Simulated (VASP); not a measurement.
# Ag3HO (Pm-3m) in VASP: notebook, part 2 of 2

VASP 6.6.1. Earlier steps stand in the parts before.

## (3) Single point, PBEsol

This run uses another cell than the first one, of 26.53 Å³/atom, 1.096 times its volume.

INCAR

```
SYSTEM = Ag3HO
ALGO = Normal ; EDIFF = 1E-6
ENCUT = 520 ; GGA = PS
ISIF = 2 ; ISMEAR = 0
LASPH = .TRUE. ; LCHARG = .TRUE.
LELF = .TRUE. ; LREAL = .FALSE.
LVHAR = .TRUE. ; LWAVE = .FALSE.
NBANDS = 28 ; NELM = 60
PREC = Accurate ; SIGMA = 0.05
```

KPOINTS

```
k-points
0
G
  4 4 4
  0 0 0
```

POSCAR

```
Ag3HO
1.0
    5.1000000000      0.0000000000      0.0000000000
    0.0000000000      5.1000000000      0.0000000000
    0.0000000000      0.0000000000      5.1000000000
H O Ag
1 1 3
Direct
    0.0000000000      0.0000000000      0.0000000000
    0.5000000000      0.5000000000      0.5000000000
    0.5000000000      0.5000000000      0.0000000000
    0.5000000000      0.0000000000      0.5000000000
    0.0000000000      0.5000000000      0.5000000000
```

Potentials or basis: VASP PAW PBE potentials, release 64 (H, O, Ag).

The run is started by

```sh
cat potpaw_PBE.64/H/POTCAR potpaw_PBE.64/O/POTCAR potpaw_PBE.64/Ag/POTCAR > POTCAR
mpirun -np 1 vasp_std > vasp.out
```

OUTCAR:

```text
SYSTEM = Ag3HO
   EDIFF = 1E-6
   ENCUT = 520
   GGA = PS
   ISIF = 2
   ISMEAR = 0
   LASPH = .TRUE.
   LREAL = .FALSE.
   NELM = 60
   PREC = Accurate

 ion  position               nearest neighbor table
   1  0.000  0.000  0.000-
   2  0.500  0.500  0.500-   3 2.55   4 2.55   5 2.55   3 2.55   4 2.55   5 2.55
   3  0.500  0.500  0.000-   2 2.55   2 2.55   5 3.61   4 3.61   4 3.61   5 3.61   4 3.61   4 3.61
                             5 3.61   5 3.61
   4  0.500  0.000  0.500-   2 2.55   2 2.55   5 3.61   3 3.61   3 3.61   3 3.61   5 3.61   3 3.61
                             5 3.61   5 3.61
   5  0.000  0.500  0.500-   2 2.55   2 2.55   4 3.61   3 3.61   4 3.61   3 3.61   3 3.61   4 3.61
                             3 3.61   4 3.61

  LATTYP: Found a simple cubic cell.
 ALAT       =     5.1000000000

  Lattice vectors:

 A1 = (   5.1000000000,   0.0000000000,   0.0000000000)
 A2 = (   0.0000000000,   5.1000000000,   0.0000000000)
 A3 = (   0.0000000000,   0.0000000000,   5.1000000000)

Analysis of symmetry for initial positions (statically):
=====================================================================
 Subroutine PRICEL returns:
 Original cell was already a primitive cell.

 Routine SETGRP: Setting up the symmetry group for a
 simple cubic supercell.

 Subroutine GETGRP returns: Found 48 space group operations
 (whereof 48 operations were pure point group operations)
 out of a pool of 48 trial point group operations.

The static configuration has the point symmetry O_h .

Analysis of symmetry for dynamics (positions and initial velocities):
=====================================================================
 Subroutine PRICEL returns:
 Original cell was already a primitive cell.

 Routine SETGRP: Setting up the symmetry group for a
 simple cubic supercell.

 Subroutine GETGRP returns: Found 48 space group operations
 (whereof 48 operations were pure point group operations)
 out of a pool of 48 trial point group operations.

The dynamic configuration has the point symmetry O_h .

 Subroutine INISYM returns: Found 48 space group operations
 (whereof 48 operations are pure point group operations),
 and found     1 'primitive' translations

----------------------------------------------------------------------------------------

                                     Primitive cell

  volume of cell :     132.6510

  direct lattice vectors                    reciprocal lattice vectors
     5.100000000  0.000000000  0.000000000     0.196078431  0.000000000  0.000000000
     0.000000000  5.100000000  0.000000000     0.000000000  0.196078431  0.000000000
     0.000000000  0.000000000  5.100000000     0.000000000  0.000000000  0.196078431

  length of vectors
     5.100000000  5.100000000  5.100000000     0.196078431  0.196078431  0.196078431

  position of ions in fractional coordinates (direct lattice)
     0.000000000  0.000000000  0.000000000
     0.500000000  0.500000000  0.500000000
[... 34 lines left out ...]
 ===========================================

 Found     10 irreducible k-points:

 Following reciprocal coordinates:
            Coordinates               Weight
  0.000000  0.000000  0.000000      1.000000
  0.250000  0.000000  0.000000      6.000000
  0.500000  0.000000  0.000000      3.000000
  0.250000  0.250000  0.000000     12.000000
  0.500000  0.250000  0.000000     12.000000
  0.500000  0.500000  0.000000      3.000000
  0.250000  0.250000  0.250000      8.000000
  0.500000  0.250000  0.250000     12.000000
  0.500000  0.500000  0.250000      6.000000
  0.500000  0.500000  0.500000      1.000000
   k-points           NKPTS =     10   k-points in BZ     NKDIM =     10   number of bands    NBANDS=     28
   number of dos      NEDOS =    301   number of ions     NIONS =      5
   total plane-waves  NPLWV =  64000
   dimension x,y,z NGX =    40 NGY =   40 NGZ =   40
   dimension x,y,z NGXF=    80 NGYF=   80 NGZF=   80
   ions per type =               1   1   3
   NGX,Y,Z   is equivalent  to a cutoff of  13.04, 13.04, 13.04 a.u.
   NGXF,Y,Z  is equivalent  to a cutoff of  26.08, 26.08, 26.08 a.u.
 SYSTEM =  Ag3HO
   PREC   = accura    normal or accurate (medium, high low for compatibility)
   ISTART =      0    job   : 0-new  1-cont  2-samecut
   ICHARG =      2    charge: 1-file 2-atom 10-const
   ISPIN  =      1    spin polarized calculation?
   LNONCOLLINEAR =      F non collinear calculations
   LSORBIT =      F    spin-orbit coupling
   LASPH  =      T    aspherical Exc in radial PAW
   ENCUT  =  520.0 eV  38.22 Ry    6.18 a.u.   9.48  9.48  9.48*2*pi/ulx,y,z
   NELM   =     60;   NELMIN=  2; NELMDL= -5     # of ELM steps
   EDIFF  = 0.1E-05   stopping-criterion for ELM
   LREAL  =      F    real-space projection
   EDIFFG = 0.1E-04   stopping-criterion for IOM
   NSW    =      0    number of steps for IOM
   IBRION =     -1    ionic relax: 0-MD 1-quasi-New 2-CG
   NFREE  =      0    steps in history (QN), initial steepest desc. (CG)
   ISIF   =      2    stress and relaxation
   ISYM   =      2    0-nonsym 1-usesym 2-fastsym
   POTIM  = 0.5000    time-step for ionic-motion
   TEBEG  =    0.0;   TEEND  =   0.0 temperature during run
   PSTRESS=    0.0 pullay stress
   NELECT =      40.0000    total number of electrons
   NUPDOWN=      -1.0000    fix difference up-down
   EMIN   =  10.00;   EMAX   =-10.00  energy-range for DOS
   EFERMI =   0.00;   METHOD = LEGACY
   ISMEAR =     0;   SIGMA  =   0.05  broadening in eV -4-tet -1-fermi 0-gaus
   EFERMI_NEDOS =   21; number of points for ismear=-14 and -15
   IALGO  =     38    algorithm
   IMIX   =      4    mixing-type and parameters
     AMIX     =   0.40;   BMIX     =  1.00
     AMIX_MAG =   1.60;   BMIX_MAG =  1.00
  volume/ion in A,a.u.               =      26.53       179.03
  Fermi-wavevector in a.u.,A,eV,Ry     =   1.097804  2.074548 16.397371  1.205173
  Thomas-Fermi vector in A             =   2.234170
   LORBIT       =      0    0 simple, 1 ext, 2 COOP (PROOUT), +10 PAW based schemes
   GGA     = PS    functional components
   LHFCALC =     F    Hartree Fock is set to
   AEXX    =    0.0000 exact exchange contribution
   IVDW    =     0    specifies the selected vdW correction
   LEPSILON=     F    determine dielectric tensor
   LRPA    =     F    only Hartree local field effects (RPA)
 non-spin polarized calculation
 Gauss-broadening in eV      SIGMA  =   0.05
  energy-cutoff  :      520.00
  volume of cell :      132.65
 maximum number of plane-waves:      3585
 NGX is ok and might be reduce to    40
   NGX = 19   NGY = 19   NGZ = 19

 number of electron      39.9999988 magnetization

 Free energy of the ion-electron system (eV)
  ---------------------------------------------------
  ext. energy  EPLUGINS =         0.00000000
  ---------------------------------------------------
  free energy    TOTEN  =       -12.94729113 eV

  energy without entropy =      -12.94570073  energy(sigma->0) =      -12.94649593

 E-fermi :   0.1506     XC(G=0):  -8.2317

 val. band max:        0.0649884673   @ k =   0.5000   0.2500   0.2500
 cond. band min:       0.1624091892   @ k =   0.5000   0.0000   0.0000
 fundamental gap:      0.0974207219
 Fermi energy:         0.1506290001

 k-point     1 :       0.0000    0.0000    0.0000
  band No.  band energies     occupation
      1     -16.1153      2.00000
      2      -2.8439      2.00000
      3      -2.8439      2.00000
      4      -2.8439      2.00000
      5      -2.7804      2.00000
      6      -2.7166      2.00000
[... 299 lines left out ...]
     27       5.0896      0.00000
     28      11.0759      0.00000

------------------------ aborting loop because EDIFF is reached ----------------------------------------

  FORCE on cell =-STRESS in cart. coord.  units (eV):
  Direction    XX          YY          ZZ          XY          YZ          ZX
  --------------------------------------------------------------------------------------
  -------------------------------------------------------------------------------------
  Total       -8.7749160     -8.7749160     -8.7749160      0.0000000      0.0000000      0.0000000
  in kB     -105.9846623   -105.9846623   -105.9846623      0.0000000      0.0000000      0.0000000
  external PRESSURE =    -105.9846623 kB  Pullay stress =       0.0000000 kB

 VOLUME and BASIS-vectors are now :
 -----------------------------------------------------------------------------
  energy-cutoff  :      520.00
  volume of cell :      132.65
      direct lattice vectors                 reciprocal lattice vectors
     5.100000000  0.000000000  0.000000000     0.196078431  0.000000000  0.000000000
     0.000000000  5.100000000  0.000000000     0.000000000  0.196078431  0.000000000
     0.000000000  0.000000000  5.100000000     0.000000000  0.000000000  0.196078431

 POSITION                                       TOTAL-FORCE (eV/Angst)
 -----------------------------------------------------------------------------------
      0.00000      0.00000      0.00000         0.000000      0.000000      0.000000
      2.55000      2.55000      2.55000         0.000000      0.000000      0.000000
      2.55000      2.55000      0.00000         0.000000      0.000000      0.000000
      2.55000      0.00000      2.55000         0.000000      0.000000      0.000000
      0.00000      2.55000      2.55000         0.000000      0.000000      0.000000
 -----------------------------------------------------------------------------------
    total drift:                               -0.000000     -0.000000     -0.000000

  FREE ENERGIE OF THE ION-ELECTRON SYSTEM (eV)
  ---------------------------------------------------
  free  energy   TOTEN  =       -12.9472911306 eV

  energy  without entropy=      -12.9457007307  energy(sigma->0) =      -12.94649593
```

OSZICAR:

```text
N       E                     dE             d eps       ncg     rms          rms(c)
DAV:   1     0.225253567873E+03    0.22525E+03   -0.18656E+04   560   0.126E+03
DAV:   2    -0.691209305967E+00   -0.22594E+03   -0.21329E+03   636   0.267E+02
DAV:   3    -0.151053554001E+02   -0.14414E+02   -0.14145E+02   620   0.614E+01
DAV:   4    -0.152995636674E+02   -0.19421E+00   -0.19399E+00   600   0.750E+00
DAV:   5    -0.153009307824E+02   -0.13671E-02   -0.13671E-02   600   0.682E-01    0.861E+00
DAV:   6    -0.140869344932E+02    0.12140E+01   -0.15207E+01   688   0.234E+01    0.997E+00
DAV:   7    -0.130000325707E+02    0.10869E+01   -0.10561E+01   656   0.106E+01    0.296E+00
DAV:   8    -0.129694596812E+02    0.30573E-01   -0.63824E-01   560   0.366E+00    0.188E+00
DAV:   9    -0.129541118886E+02    0.15348E-01   -0.17154E-01   620   0.188E+00    0.771E-01
DAV:  10    -0.129469561872E+02    0.71557E-02   -0.39047E-02   676   0.936E-01    0.141E-01
DAV:  11    -0.129474027292E+02   -0.44654E-03   -0.55176E-03   576   0.349E-01    0.119E-01
DAV:  12    -0.129472887834E+02    0.11395E-03   -0.50986E-04   596   0.118E-01    0.298E-02
DAV:  13    -0.129472908026E+02   -0.20192E-05   -0.96767E-05   584   0.440E-02    0.641E-03
DAV:  14    -0.129472911306E+02   -0.32803E-06   -0.46712E-06   524   0.150E-02
   1 F= -.12947291E+02 E0= -.12946496E+02  d E =-.159040E-02
```

It took 39 s on 1 thread of Intel Xeon Platinum 8175M at 2.50GHz (Skylake/Cascade Lake), shared host; peak memory 0.25 GiB.

What came out:

```yaml
Free_energy: -12.9473 eV
Pressure: -10.6 GPa
Band_gap_on_the_k_mesh: none (metal or under the smearing width)
```

Levels at points of the mesh, in eV from the Fermi level:
| k point | band 16 | band 17 | band 18 | band 19 | band 20 | band 21 | band 22 | band 23 | band 24 | band 25 |
| --- | --- | --- | --- | --- | --- | --- | --- | --- | --- | --- |
| (0.00, 0.00, 0.00) | -2.17 | -2.11 | -2.11 | -2.11 | -1.79 | 1.41 | 3.45 | 3.45 | 4.69 | 4.69 |
| (0.50, 0.00, 0.00) | -2.16 | -2.11 | -1.53 | -1.53 | -0.32 | 0.01 | 3.06 | 3.87 | 5.96 | 5.96 |
| (0.50, 0.50, 0.00) | -2.35 | -1.23 | -1.14 | -1.14 | -0.45 | 1.22 | 2.42 | 2.42 | 4.02 | 6.65 |
| (0.50, 0.50, 0.50) | -2.19 | -0.73 | -0.73 | -0.73 | 0.14 | 2.56 | 2.56 | 2.56 | 3.48 | 3.48 |

Caveat: the PAW data sets were made with another functional, which shifts forces and pressure a little.

## (4) Single point, PBEsol

This run uses another cell than the first one, of 22.02 Å³/atom, 0.910 times its volume.

INCAR

```
SYSTEM = Ag3HO
PREC = Accurate ; ENCUT = 520
EDIFF = 1E-6 ; ISMEAR = 0
SIGMA = 0.05 ; LREAL = .FALSE.
LASPH = .TRUE. ; NELM = 100
ALGO = Normal ; ISIF = 2
LWAVE = .FALSE. ; LCHARG = .FALSE.
GGA = PS ; NBANDS = 28
```

KPOINTS

```
regular mesh
0
G
  4 4 4
  0 0 0
```

POSCAR, as its differences from that of step 3:

```diff
@@ -2,5 +2,5 @@
 1.0
-    5.1000000000      0.0000000000      0.0000000000
-    0.0000000000      5.1000000000      0.0000000000
-    0.0000000000      0.0000000000      5.1000000000
+    4.7930236742      0.0000000000      0.0000000000
+    0.0000000000      4.7930236742      0.0000000000
+    0.0000000000      0.0000000000      4.7930236742
 H O Ag
```

The run is started by

```sh
cat potpaw_PBE.64/H/POTCAR potpaw_PBE.64/O/POTCAR potpaw_PBE.64/Ag/POTCAR > POTCAR
mpirun -np 1 vasp_std > vasp.out
```

Run time: 30 s. Hardware: 1 thread of Intel Xeon Platinum 8175M at 2.50GHz (Skylake/Cascade Lake), shared host; peak memory 0.21 GiB.

Results (log left out):

```
Free energy            : -14.4571 eV
Pressure               : -10.7 GPa
Band gap on the k mesh : none (metal or under the smearing width)
```

Levels at points of the mesh, in eV from the Fermi level:
| k point | band 17 | band 18 | band 19 | band 20 | band 21 | band 22 | band 23 | band 24 |
| --- | --- | --- | --- | --- | --- | --- | --- | --- |
| (0.00, 0.00, 0.00) | -2.13 | -2.13 | -2.13 | -1.81 | 1.68 | 4.06 | 4.06 | 4.77 |
| (0.50, 0.00, 0.00) | -2.13 | -1.81 | -1.81 | -0.42 | 0.02 | 3.53 | 4.62 | 6.27 |
| (0.50, 0.50, 0.00) | -1.45 | -1.17 | -1.17 | -0.73 | 1.34 | 2.65 | 2.65 | 4.16 |
| (0.50, 0.50, 0.50) | -0.64 | -0.64 | -0.64 | 0.12 | 2.22 | 2.22 | 2.22 | 4.11 |

Caveat: the PAW data sets were made with another functional, which shifts forces and pressure a little.

## (5) Summary

| cell | gap on the mesh (eV) | pressure (GPa) |
| --- | --- | --- |
| Pm-3m, 24.21 Å³/atom | none | -10.9 |
| Pm-3m, 26.53 Å³/atom | none | -10.6 |
| Pm-3m, 22.02 Å³/atom | none | -10.7 |

Alike in all rows: task single point; level PBEsol; potentials or basis VASP PAW PBE potentials, release 64 (H, O, Ag); no spin polarisation; k mesh 4 × 4 × 4; cutoff (eV) 520; smearing gaussian 0.05 eV.

Every run on the cell as given and a fine mesh finds a metal.

Caveats: the PAW data sets were made with another functional, which shifts forces and pressure a little.

Total energies depend on the potentials used, so only differences within one code and one set of settings carry meaning.
